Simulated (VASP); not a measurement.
# PbTe: density of states

PbTe, Fm-3m (no. 225), 2 atoms in the cell. PBE; PAW potentials Pb_d, Te (PBE set).

What the run is for: density of states.

## Input

INCAR.step1:
```
ALGO     = Normal         # electronic algorithm
EDIFF    = 1E-6           # SCF threshold, eV
EFERMI   = MIDGAP       
ENCUT    = 480            # plane-wave cutoff, eV
GGA      = PE             # functional
GGA_COMPAT= False        
ISMEAR   = 0              # smearing method
LASPH    = True           # aspherical terms in the spheres
LCHARG   = True           # write CHGCAR
LREAL    = False          # projectors in reciprocal space
LWAVE    = False          # write WAVECAR
NBANDS   = 26             # bands
NELM     = 120            # most SCF steps
PREC     = Accurate       # precision mode
SIGMA    = 0.03           # smearing width, eV
```

INCAR.step2, as INCAR.step1 but for:
```
- ISMEAR = 0
- LCHARG = True
- SIGMA = 0.03
+ EMAX = 13.993
+ EMIN = -8.007
+ ICHARG = 11
+ ISMEAR = -5
+ LCHARG = False
+ LORBIT = 11
+ NEDOS = 4001
```

KPOINTS.step1:
```
k-points
0
Gamma
  6 6 6
```

KPOINTS.step2:
```
Automatic mesh
0
Gamma
  17 17 17
  0 0 0
```

POSCAR:
```
TePb
1.0
    0.0000000000      3.2310000000      3.2310000000
    3.2310000000      0.0000000000      3.2310000000
    3.2310000000      3.2310000000      0.0000000000
Pb Te
1 1
Direct
    0.0000000000      0.0000000000      0.0000000000
    0.5000000000      0.5000000000      0.5000000000
```

Commands (each step's output is kept before the next begins):
```
cat potpaw_PBE.64/Pb_d/POTCAR potpaw_PBE.64/Te/POTCAR > POTCAR
cp INCAR.step1 INCAR
cp KPOINTS.step1 KPOINTS
mpirun -np 1 vasp_std > vasp.out
cp INCAR.step2 INCAR
cp KPOINTS.step2 KPOINTS
mpirun -np 1 vasp_std > vasp.out
```

## Result

- Gap on the mesh (eV): 0.787
- Fermi level (eV): 5.999

Limits: Spin-orbit coupling is off, though it shifts bands of the heavy elements by a tenth of an eV or more.

VASP 6.6.1 took 166 s on 1 core (Intel Xeon Platinum 8488C (Sapphire Rapids)), a shared host.
